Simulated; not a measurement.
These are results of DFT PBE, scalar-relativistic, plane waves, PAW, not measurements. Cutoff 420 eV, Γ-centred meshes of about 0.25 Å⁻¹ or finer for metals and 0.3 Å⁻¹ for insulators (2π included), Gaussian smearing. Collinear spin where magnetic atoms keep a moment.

All energies are static (0 K, no zero-point motion).

Compare these two cells of CoBr4, each relaxed at this level.

A. (no moments)

```
CELL_PARAMETERS angstrom
4.30910 -5.48060 0.00000
4.30910 5.48060 0.00000
0.00000 0.00000 3.34450
ATOMIC_POSITIONS crystal
Co 0.00000 0.00000 0.00000
Br 0.84465 0.15535 0.50000
Br 0.15535 0.84465 0.50000
Br 0.27641 0.27641 0.00000
Br 0.72359 0.72359 0.00000
```

B. (ferromagnetic moments up to 2.7 μB)

```
CELL_PARAMETERS angstrom
3.98332 2.29977 4.36327
-3.98332 2.29977 4.36327
0.00000 -4.59954 4.36327
ATOMIC_POSITIONS crystal
Co 0.40130 0.40130 0.40130
Br 0.61529 0.14778 0.61529
Br 0.61529 0.61529 0.14778
Br 0.14778 0.61529 0.61529
Br 0.22702 0.22702 0.22702
```

Question: Which would you expect to be lower, and how large is the difference?

Answer: A is lower, by 21 meV/atom. A has space group Cmmm (No. 65), 31.6 Å³/atom and no gap on its mesh; B has space group R3m (No. 160), 48.0 Å³/atom and a gap of 0.26 eV. Counting Br atoms around Co (those within 1.25 times the shortest such distance or 1.15 times the sum of covalent radii), A has Co 6 and B has Co 4. Their magnetic states differ too. In A, around Co lie 6 Br at 2.38–2.39 Å; Br on a site of symmetry m2m has 2 Co at 2.39 Å; Br on a site of symmetry 2mm has 1 Co at 2.38 Å. In B, Co has 4 Br at 2.28 Å; Br on a site of symmetry m is surrounded by 1 Co at 2.28 Å; around Br on a site of symmetry 3m lies 1 Co at 2.28 Å. Both come from trial cells of a structure search.

The k mesh leaves some 4 meV/atom of noise in the energy of each metallic cell. Weakly bound directions are ill-defined at this level, which has no dispersion term (Cmmm, R3m), and this can change margins and order among such cells. Kohn–Sham gaps at this level usually fall short of measured ones. No Hubbard U is applied to the open shell of Co. In Cmmm an odd number of electrons in the primitive cell allows no gap without spin; a larger cell or a magnetic state could open one. The magnetic state reached may not be the lowest. Trial moments fell under 0.15 μB along the way in Cmmm; another start might hold them. Small gaps are read on the mesh alone, and bands can cross between its points. In such compounds a missing gap is often an artefact of a semilocal functional without U, since the open shell pins the Fermi level. Cells relaxed within their symmetry can be saddle points. Some structure types and database cells were kept out of the candidates from the start, so a known form may be missing.

Cost: 3 of the runs behind this (PBE cell relaxation; inputs of 5 atoms) took 42 s to 1.8 min of wall time each, on one thread of Arm Neoverse V2. Launch command: `dft run input.yaml --threads 1 --pin off --max-ram 2560MiB --backend cpu --events-out ev --progress --plain --runs-dir out`. The hosts were shared, so the times are rough. The program was a development build.
